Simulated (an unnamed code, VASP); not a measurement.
**Cross-check of Si27SbC26 (Sb_C) between VASP and the unnamed code**

Wanted: the spread between two codes on one cell, functional and k mesh. The cell is taken from a series of runs on this material, whose earlier steps may have relaxed, scaled, displaced or heated it; both programs get it as it stands.

Calculated with the unnamed code; plane waves, with VASP 6.6.1 beside it; r2SCAN.

### Step 1. The structure

The cell holds 54 atoms: 27 Si, 26 C and 1 Sb. Cell: a = 9.242 Å, b = 9.242 Å, c = 9.242 Å, α = 60.0°, β = 60.0°, γ = 60.0°. It derives from SiC (SiC (F-43m)). Nearest the centre at fractional (0.417, 0.417, 0.417): Sb54 at 0.07 Å, Si17 at 2.25 Å, Si15 at 2.26 Å, Si23 at 2.30 Å, Si14 at 2.39 Å, C42 at 3.14 Å, C39 at 3.14 Å, C48 at 3.14 Å. The cell carries charge −1.

As a file:

```cif
data_structure
_symmetry_space_group_name_H-M 'P 1'
_symmetry_Int_Tables_number 1
_cell_length_a 9.2417
_cell_length_b 9.2417
_cell_length_c 9.2417
_cell_angle_alpha 60.000
_cell_angle_beta 60.000
_cell_angle_gamma 60.000
_cell_volume 558.13
loop_
_atom_site_label
_atom_site_type_symbol
_atom_site_fract_x
_atom_site_fract_y
_atom_site_fract_z
_atom_site_occupancy
Si1 Si 0.00009 0.99981 0.00024 1
Si2 Si 0.99912 0.00098 0.33384 1
Si3 Si 0.99977 0.99976 0.66713 1
Si4 Si 0.99912 0.33342 0.00137 1
Si5 Si 0.00324 0.33147 0.33192 1
Si6 Si 0.99890 0.33334 0.66755 1
Si7 Si 0.99977 0.66667 0.00022 1
Si8 Si 0.99889 0.66711 0.33380 1
Si9 Si 0.99938 0.66709 0.66753 1
Si10 Si 0.33384 0.99934 0.99977 1
Si11 Si 0.33158 0.00364 0.33257 1
Si12 Si 0.33283 0.99894 0.66786 1
Si13 Si 0.33159 0.33213 0.00406 1
Si14 Si 0.31071 0.31100 0.31144 1
Si15 Si 0.31712 0.31773 0.71562 1
Si16 Si 0.33282 0.66742 0.99938 1
Si17 Si 0.31705 0.71530 0.31814 1
Si18 Si 0.33273 0.66703 0.66746 1
Si19 Si 0.66644 0.99984 0.00027 1
Si20 Si 0.66710 0.99868 0.33384 1
Si21 Si 0.66707 0.99919 0.66791 1
Si22 Si 0.66712 0.33337 0.99913 1
Si23 Si 0.72153 0.31528 0.31577 1
Si24 Si 0.66677 0.33319 0.66747 1
Si25 Si 0.66709 0.66746 0.99963 1
Si26 Si 0.66677 0.66702 0.33364 1
Si27 Si 0.66669 0.66636 0.66680 1
C28 C 0.08359 0.08286 0.08331 1
C29 C 0.08197 0.08150 0.41909 1
C30 C 0.08316 0.08351 0.75030 1
C31 C 0.08197 0.41862 0.08195 1
C32 C 0.07315 0.41912 0.41957 1
C33 C 0.07593 0.41726 0.75661 1
C34 C 0.08316 0.74986 0.08397 1
C35 C 0.07589 0.75618 0.41771 1
C36 C 0.08312 0.75008 0.75053 1
C37 C 0.41776 0.08179 0.08223 1
C38 C 0.41913 0.07302 0.41979 1
C39 C 0.41727 0.07615 0.75623 1
C40 C 0.41913 0.41935 0.07345 1
C41 C 0.41676 0.41708 0.75715 1
C42 C 0.41729 0.75582 0.07653 1
C43 C 0.41677 0.75671 0.41754 1
C44 C 0.41647 0.75004 0.75048 1
C45 C 0.74968 0.08346 0.08393 1
C46 C 0.75545 0.07478 0.41885 1
C47 C 0.74986 0.08345 0.75048 1
C48 C 0.75548 0.41837 0.07523 1
C49 C 0.75617 0.41766 0.41812 1
C50 C 0.75001 0.41644 0.75045 1
C51 C 0.74986 0.75004 0.08390 1
C52 C 0.74999 0.75000 0.41689 1
C53 C 0.74980 0.74993 0.75039 1
Sb54 Sb 0.41670 0.41180 0.41216 1
```

### Step 2. The unnamed code: single point, r2SCAN

The unnamed code runs on its default PAW (the set named soft_2) files.

A single point takes one fixed geometry, so differences don't come from the geometry; what else differs is listed under the comparison.

input.yaml

```yaml
crystal:
  checkpoint: "../qm1_M2.relax.run"
  host: checkpoint
total_charge: -1
basis:
  ecutwfc: 500
  xc_grid: 2
hamiltonian:
  xc: r2scan
kpoints:
  mp_grid: { grid: [2, 2, 2], shift: [0.5, 0.5, 0.5] }
magnetization:
  spin_polarized: true
  initial_magnetization: 2
  spin_locking: { lock_magnetization: hard }
scf:
  occupations: { method: fixed }
  max_iter: 80
output:
  forces: true
  eigenvalues: true
  charged_corrections:
    epsilon: 7.01
    static_epsilon: 10.34
    defect_position: [0.416667, 0.416667, 0.416667]
  eigenstates: { localisation: true }
  populations: true
  efg: {}
checkpoint:
  read: "../qm1_M2.relax.run"
  write: "../qm1_M2.point.run"
  compress: false
  write_wavefunctions: false
  write_every: 100000
```

Launch:

```bash
$ dft run input.yaml --threads 4 --pin off --max-ram 7536MiB --backend cpu --events-out ev --progress --plain --runs-dir out
```

Numbers of over 12 decimals in the logs are rounded to 6 here.

What it wrote:

```text
Warning: This run holds its total moment fixed (magnetization.spin_locking.lock_magnetization: hard) and mixes its density by anderson or broyden (scf.mixing.algorithm, typed or taken by auto). Slabs with a fixed moment have converged under broyden above another state at the same moment, at the default mixing steps and at smaller ones, and under scf.lower_state_search: standard, light or off a state that such a mixer [...]
crystal.checkpoint: the structure is that of <dir>, a `relax` run, at its step 7: its result, under r2scan at a charge of -1 e; 54 atoms read, 0 with a starting moment; crystal.structure_sha256 for this input is
Sb: output.efg is read without spin–orbit coupling, which moves field gradients at and beside such atoms by some per cent and up to a factor of two; PAW files take it under magnetization.noncollinear and magnetization.spin_orbit
Engine: dft, aarch64-unknown-linux-gnu
Pseudopotentials: kind: paw
Pseudopotential: Si, paw, valence charge 4, recommended cutoff 500 eV (meta_gga), Si.paw
Pseudopotential: C, paw, valence charge 4, recommended cutoff 500 eV (meta_gga), C.paw
Pseudopotential: Sb, paw, valence charge 15, recommended cutoff 500 eV (meta_gga), Sb.paw
Functional definition: r2SCAN
  parameter k0 = 0.174
  parameter k1 = 0.065
  parameter a1 = 4.9479
  exchange = r2scan_x(k0 = k0, k1 = k1, a1 = a1)
  correlation = r2scan_c
Crystal: 54 atoms, lattice volume = 558.130 Å³
Basis set: ecut = 500 eV, 14163 PW (Γ), exchange–correlation on 144×144×144 points (8 copies of the dense FFT grid, shifted against one another)
Bands: 169, of which v1, the nominal top of the filled ones, is band 114 counted from 1 (113 counted from 0)
Symmetry: 1 space group operations
Space group: P1 (ITA 1), of the structure as read, at distance tolerance 8.2e-5 Å
Magnetic group: BNS 1.1 (UNI 1), of the structure as read, at distance tolerance 8.2e-5 Å
k-points: 4 of 8 (time reversal used)
Non-local potential: Si, projectors of the file, l = 0: 2, l = 1: 2, l = 2: 2
Non-local potential: C, projectors of the file, l = 0: 2, l = 1: 2, l = 2: 1
Non-local potential: Sb, projectors of the file, l = 0: 2, l = 1: 2, l = 2: 2, l = 3: 2
PAW form: soft (Blöchl's): semilocal exchange-correlation on the pseudo side does not see the compensation charge
PAW frozen core: Si, regenerated for the run's functional (the file was generated under x = pbe(κ = 0.804, μ = 0.219515), c = pbe(β = 0.066725))
PAW frozen core: C, regenerated for the run's functional (the file was generated under x = pbe(κ = 0.804, μ = 0.219515), c = pbe(β = 0.066725))
PAW frozen core: Sb, regenerated for the run's functional (the file was generated under x = pbe(κ = 0.804, μ = 0.219515), c = pbe(β = 0.066725))
PAW one-centre angular grid: Si, 302 points (default); XC on 160 Gauss nodes
PAW one-centre angular grid: C, 302 points (default); XC on 239 of its mesh's 2573 points in the sphere
PAW one-centre angular grid: Sb, 590 points (default); XC on 160 Gauss nodes
Initial density: read from a saved state, or passed on in memory by an earlier SCF of this step, an earlier step, the calling program or the single point that the run made first
Stability of the state it starts from, as read at its close in the collinear treatment: not read, because the mixer in use, unlike msr1, does not test its closes by its own steps (another_mixer); its run was given moments
Starting moments: Σ|m| = 2 μB on 54 of 54 sites; this step starts from the density that it was given
Initial wavefunctions: those read from a saved state, or passed on in memory by an earlier step or the calling program
Functional: x = r2scan, c = r2scan; τ floored in thin density (d = 2e-4 eV/Å³)
SCF iter   1: F=—  HF=-30292.184857 eV  |F-HF|=—  |Δ(HF+E_count)|=         —  Δρ=3.34e-7 (↑3.34e-7 ↓3.31e-7)  dr2=2.10e-9  dr2_τ=5.70e-12  dr2_m=2.24e-12  M=2.000 μB ∫|m|=2.065 μB  β_m=1.20  ethr=2.93e-12  ⟨swp⟩=3.4  Hψ=3178  notcnv=0
preconditioner: auto → Resta (q_TF=auto, 2.350 Å⁻¹)  ε∞=4.3  [insulator: Δε(μ)=0.264 eV  Ē_g=12.742 eV  n_scr=112 (ndim 8)  ℏωp=23.2 eV  f_vac=0.000  ε∞_Penn≈4.3]
spin=Collinear: Resta preconditioning applied to the charge; magnetization (m = ρ↑ − ρ↓) channel mixes plain (no charge-response kernel on spin).
[...]
F (periodic)     = -30292.184857  (uncorrected; the corrections below are reported, never added to it)
  E_corr1          = +0.360301  (monopole, q²α_M/2εL)
  F Makov-Payne    = n/a  (the rows are of the electrons' constant alone; dft place-levels tells what screens the charge)
  no potential alignment in this run, which stands beside a crystal: run the host's input off dft write-host-input, and read the two finished runs by dft place-levels (neither reads a slab, a wire or a sheet, whose cell leaves a vacuum)
--- Band table (eV; the first three rows and the last of 8) ---
  k-point 0 ↑: bands = [... 110 lower, 10.0372, 10.4923, 10.5237, 11.6674, 12.2908, 12.4654, 12.9086, 13.2484, ... 51 higher]
  k-point 1 ↑: bands = [... 110 lower, 9.4149, 10.1942, 10.3136, 11.5804, 12.6449, 12.9885, 13.3010, 13.6894, ... 51 higher]
  k-point 2 ↑: bands = [... 110 lower, 9.4151, 10.1943, 10.3130, 11.5804, 12.6441, 12.9896, 13.3014, 13.6900, ... 51 higher]
  k-point 3 ↓: bands = [... 110 lower, 9.4813, 10.2938, 10.3108, 11.9717, 13.1402, 13.2890, 13.6069, 13.8595, ... 51 higher]
--- Löwdin populations: 54 sites ---
  site symbol       q [e]    m [muB]
     0     Si      2.9182     0.0295
     1      C      5.0373     0.0148
     2     Si      2.9156     0.0531
     3      C      5.0368     0.0239
     4     Si      2.9140     0.0324
     5      C      5.0343     0.0120
     6     Si      2.9154     0.0529
     7      C      5.0368     0.0239
     8     Si      2.9285     0.0706
     9      C      5.0535     0.0472
    10     Si      2.9029     0.0295
    11      C      5.0441     0.0139
    12     Si      2.9141     0.0324
    13      C      5.0343     0.0121
    14     Si      2.9029     0.0295
    15      C      5.0441     0.0140
    16     Si      2.9069     0.0289
    17      C      5.0361     0.0129
    18     Si      2.9080     0.0410
    19      C      5.0388     0.0252
    20     Si      2.9261     0.0646
    21      C      5.0536     0.0465
    22     Si      2.9023     0.0283
    23      C      5.0413     0.0071
[...]
46     Si      2.9057     0.0281
    47      C      5.0317     0.0088
    48     Si      2.9044     0.0291
    49      C      5.0352     0.0118
    50     Si      2.9056     0.0281
    51      C      5.0317     0.0088
    52     Si      2.9077     0.0162
    53      C      5.0310     0.0086
  spilling = 0.011380 (of n_electrons = 228.000000)
```

The job ended after 54 s (4 threads of Arm Neoverse V1, shared host; peak memory 2.8 GiB).

### Step 3. VASP: single point, r2SCAN

The same cell, functional and mesh now go to VASP, with its own data sets.

Lines of VASP's logs that name or quote its potential files are left out.

INCAR

```
SYSTEM = Si27SbC26
PREC = Accurate
ENCUT = 580
EDIFF = 1E-06
NELM = 200
ISMEAR = 0
SIGMA = 0.01
LREAL = Auto
ALGO = Normal
METAGGA = R2SCAN
LASPH = .TRUE.
NELECT = 218
NBANDS = 152
ISPIN = 2
MAGMOM = 0.01 0.01 0.01 0.01 0.01 0.01 0.01 0.01 0.01 0.01 0.01 0.01 0.01 0.03 0.01 0.01 0.01 0.01 0.01 0.01 0.01 0.01 0.02 0.01 0.01 0.01 0 0.01 0.01 0 0.01 0.03 0.01 0 0.01 0.01 0.01 0.03 0 0.03 0.01 0 0.01 0 0.01 0.01 0 0.01 0.01 0 0 0 0 0.02
LORBIT = 11
LWAVE = .FALSE.
LCHARG = .FALSE.
ISIF = 2
ISYM = 0
NUPDOWN = 2
GGA_COMPAT = .FALSE.
LMIXTAU = .TRUE.
KPAR = 4
```

POSCAR

```
Si27SbC26
1.0
    0.0000000000      6.5348422423      6.5348422423
    6.5348422423      0.0000000000      6.5348422423
    6.5348422423      6.5348422423      0.0000000000
Si C Sb
27 26 1
Direct
    0.0000900562      0.9998086541      0.0002445784
    0.9991232457      0.0009765720      0.3338364169
    0.9997743801      0.9997634527      0.6671336620
    0.9991178430      0.3334191514      0.0013749963
    0.0032405882      0.3314690836      0.3319219684
    0.9989031045      0.3333423639      0.6675522597
    0.9997724460      0.6666685198      0.0002229912
    0.9988877462      0.6671062946      0.3338020241
    0.9993795878      0.6670867991      0.6675332728
    0.3338442825      0.9993441501      0.9997719557
    0.3315785491      0.0036374308      0.3325652227
    0.3328253280      0.9989446639      0.6678579172
    0.3315925289      0.3321342552      0.0040610108
    0.3107069795      0.3109990198      0.3114448172
    0.3171198500      0.3177301446      0.7156151695
    0.3328242669      0.6674180122      0.9993759663
    0.3170543230      0.7153019777      0.3181449927
    0.3327332547      0.6670326730      0.6674639605
    0.6664368726      0.9998405339      0.0002710831
    0.6671028377      0.9986835905      0.3338389529
    0.6670664242      0.9991932867      0.6679109767
    0.6671167225      0.3333689902      0.9991348152
    0.7215337838      0.3152763767      0.3157676889
    0.6667724540      0.3331885712      0.6674735878
    0.6670907411      0.6674559753      0.9996314938
    0.6667741366      0.6670186396      0.3336448206
    0.6666907094      0.6663566634      0.6667972373
    0.0835921267      0.0828635390      0.0833084727
    0.0819683598      0.0815030311      0.4190901467
    0.0831636607      0.0835146052      0.7503001047
    0.0819729847      0.4186164636      0.0819483361
    0.0731486737      0.4191211933      0.4195655691
    0.0759293642      0.4172551619      0.7566090589
    0.0831617407      0.7498570957      0.0839703287
    0.0758909131      0.7561770594      0.4177123082
    0.0831202352      0.7500793107      0.7505306882
    0.4177633243      0.0817943010      0.0822270560
    0.4191267297      0.0730221986      0.4197918095
    0.4172704039      0.0761526959      0.7562314832
    0.4191298201      0.4193531211      0.0734492520
    0.4167603298      0.4170828285      0.7571507232
    0.4172899254      0.7558224795      0.0765270522
    0.4167713914      0.7567067046      0.4175435371
    0.4164707810      0.7500440295      0.7504791751
    0.7496807041      0.0834643612      0.0839291091
    0.7554516292      0.0747776792      0.4188491360
    0.7498611074      0.0834510172      0.7504828888
    0.7554773855      0.4183707649      0.0752341296
    0.7561708474      0.4176640034      0.4181234379
    0.7500092758      0.4164408099      0.7504452840
    0.7498573493      0.7500391794      0.0838997064
    0.7499931069      0.7499970243      0.4168904331
    0.7498034509      0.7499340120      0.7503856343
    0.4166990095      0.4118035316      0.4121628048
```

KPOINTS

```
Points of the shifted mesh
8
Reciprocal
 0.2500000000  0.2500000000  0.2500000000 1
 0.2500000000  0.2500000000  0.7500000000 1
 0.2500000000  0.7500000000  0.2500000000 1
 0.2500000000  0.7500000000  0.7500000000 1
 0.7500000000  0.2500000000  0.2500000000 1
 0.7500000000  0.2500000000  0.7500000000 1
 0.7500000000  0.7500000000  0.2500000000 1
 0.7500000000  0.7500000000  0.7500000000 1
```

PAW data sets: Si, C and Sb (PBE family, release 64).

Launch:

```bash
$ mpirun -np 8 vasp_std
```

What it wrote:

```text
[banner, memory and clock lines left out]
running    8 mpi-ranks, on    1 nodes
[...]
|                                                                             |
|           W    W    AA    RRRRR   N    N  II  N    N   GGGG   !!!           |
|           W    W   A  A   R    R  NN   N  II  NN   N  G    G  !!!           |
|           W    W  A    A  R    R  N N  N  II  N N  N  G       !!!           |
|           W WW W  AAAAAA  RRRRR   N  N N  II  N  N N  G  GGG   !            |
|           WW  WW  A    A  R   R   N   NN  II  N   NN  G    G                |
|           W    W  A    A  R    R  N    N  II  N    N   GGGG   !!!           |
|                                                                             |
|     For optimal performance we recommend to set                             |
|       NCORE = 2 up to number-of-cores-per-socket                            |
|     NCORE specifies how many cores store one orbital (NPAR=cpu/NCORE).      |
|     This setting can greatly improve the performance of VASP for DFT.       |
[...]
DAV:   5    -0.598175441951E+03   -0.59597E-01   -0.59528E-01  6064   0.177E+00BRMIX: very serious problems
 the old and the new charge density differ
 old charge density:   217.00000 new  218.00000
BRMIX: very serious problems
 the old and the new charge density differ
 old charge density:   217.00000 new  218.00000
BRMIX: very serious problems
 the old and the new charge density differ
 old charge density:   217.00000 new  218.00000
BRMIX: very serious problems
 the old and the new charge density differ
 old charge density:   217.00000 new  218.00000
    0.485E+01
DAV:   6    -0.537028051279E+03    0.61147E+02   -0.14360E+02  5584   0.234E+01    0.285E+01
DAV:   7    -0.510616401189E+03    0.26412E+02   -0.11558E+01  5648   0.836E+00    0.113E+01
DAV:   8    -0.514013163262E+03   -0.33968E+01   -0.12771E+01  5600   0.866E+00    0.611E+00
DAV:   9    -0.516611339720E+03   -0.25982E+01   -0.30124E+00  5440   0.501E+00    0.229E+00
[...]
DAV:  19    -0.517740752838E+03   -0.33315E-05   -0.31203E-06  4320   0.553E-03    0.261E-03
DAV:  20    -0.517740754783E+03   -0.19452E-05   -0.78425E-07  3200   0.276E-03    0.131E-03
DAV:  21    -0.517740755407E+03   -0.62377E-06   -0.15178E-07  3176   0.144E-03
   1 F= -.51774076E+03 E0= -.51774006E+03  d E =-.138202E-02  mag=     2.0000
```

Hardware: 8 MPI ranks of Intel Xeon Platinum 8488C (Sapphire Rapids), shared host.

From OUTCAR (step 3):

```text
  FREE ENERGIE OF THE ION-ELECTRON SYSTEM (eV)
  ---------------------------------------------------
  free  energy   TOTEN  =      -517.7407554068 eV

  energy  without entropy=     -517.7393733911  energy(sigma->0) =     -517.74006440

 magnetization (x)
# of ion       s       p       d       tot
------------------------------------------
    1        0.001   0.008   0.000   0.009
    2        0.003   0.010   0.000   0.013
    3        0.001   0.007   0.000   0.008
    4        0.003   0.011   0.000   0.013
    5        0.001   0.010   0.000   0.012
    6        0.001   0.007   0.000   0.008
    7        0.001   0.007   0.000   0.008
    8        0.001   0.007   0.000   0.008
    9        0.001   0.007   0.000   0.008
   10        0.003   0.011   0.000   0.014
   11        0.002   0.010   0.000   0.011
   12        0.002   0.007   0.000   0.008
   13        0.002   0.009   0.000   0.011
[...]
--------------------------------------------------
tot          0.188   0.303   0.002   0.493
```

The run ends at a pressure of 12.48 GPa, with forces up to 0.29 eV/Å.

### Step 4. Side by side

Known differences besides the potentials themselves: VASP starts from the moments at which the unnamed code ended; VASP keeps PBE cores, the unnamed code makes them for the functional; fixed occupations in the unnamed code, narrow Gaussian smearing in VASP; the cutoff is 500 eV in the unnamed code and 580 eV in VASP (PREC = Accurate, projectors in real space). Total energies have different zeros and are not compared.

Compared:

| quantity | unnamed code | VASP | difference |
| --- | --- | --- | --- |
| total moment, fixed by the input (μB) | 2.00 | 2.00 | 0.00 |

Forces on 7 of the 54 atoms, those with the largest forces and the largest differences (eV/Å; atoms numbered as in POSCAR):

| atom | unnamed code x, y, z | VASP x, y, z |
| --- | --- | --- |
| Si5 | 0.006, -0.002, -0.002 | 0.170, -0.115, -0.122 |
| Si10 | -0.001, -0.001, -0.001 | 0.149, -0.049, -0.067 |
| Si11 | -0.003, 0.004, -0.004 | -0.204, 0.107, -0.154 |
| Si13 | -0.003, -0.005, 0.000 | -0.196, -0.138, 0.119 |
| Si14 | -0.013, -0.009, -0.007 | 0.143, 0.134, 0.131 |
| Si15 | 0.009, 0.010, -0.004 | 0.131, 0.158, -0.182 |
| Si17 | -0.001, -0.001, 0.009 | 0.138, -0.197, 0.171 |

The forces differ by 64 meV/Å r.m.s., where the r.m.s. force is 0.004 eV/Å in the unnamed code and 0.065 eV/Å in VASP: the atoms lie near their places of rest in the unnamed code, so a percentage would say little (all taken over all components). The cell carries a charge of -1 e against a uniform background, so its pressure also hangs on how the neutralising background is counted, and in a defect's cell a gap may be the spacing between its levels.

### Step 5. Results

| Quantity | Value |
| --- | --- |
| r.m.s. force difference (single point, r2SCAN) | 64 meV/Å |

In words: The r.m.s. force difference is 64 meV/Å (single point, r2SCAN), beyond the 12 meV/Å picked in this series as the mark of a large difference. The data sets hold unlike numbers of valence electrons (228 in the unnamed code and 218 in VASP), so part of the differences may come from the potentials. The single point, r2SCAN pair compares unlike magnetic states, so its differences don't measure the programs. What causes the difference of the single point, r2SCAN pair stays open here. Such differences can come from data sets, numerical settings and the points named under the comparisons, not from the functional's error against experiment.

[Lines on the potential files, build, host, timing and source positions are cut from VASP's logs without a mark.]

[Logs are printed without paths, hosts, clocks, repeated set-up lines and the standing remarks that a program may print on its own settings, such as how far it seeks lower states.]

[Hosts, paths, dates, database ids (printed as entryN), source tags and the programs' standing remarks are cut or masked in the printed files.]

[VASP runs that did not converge can be left out without a line of their own.]
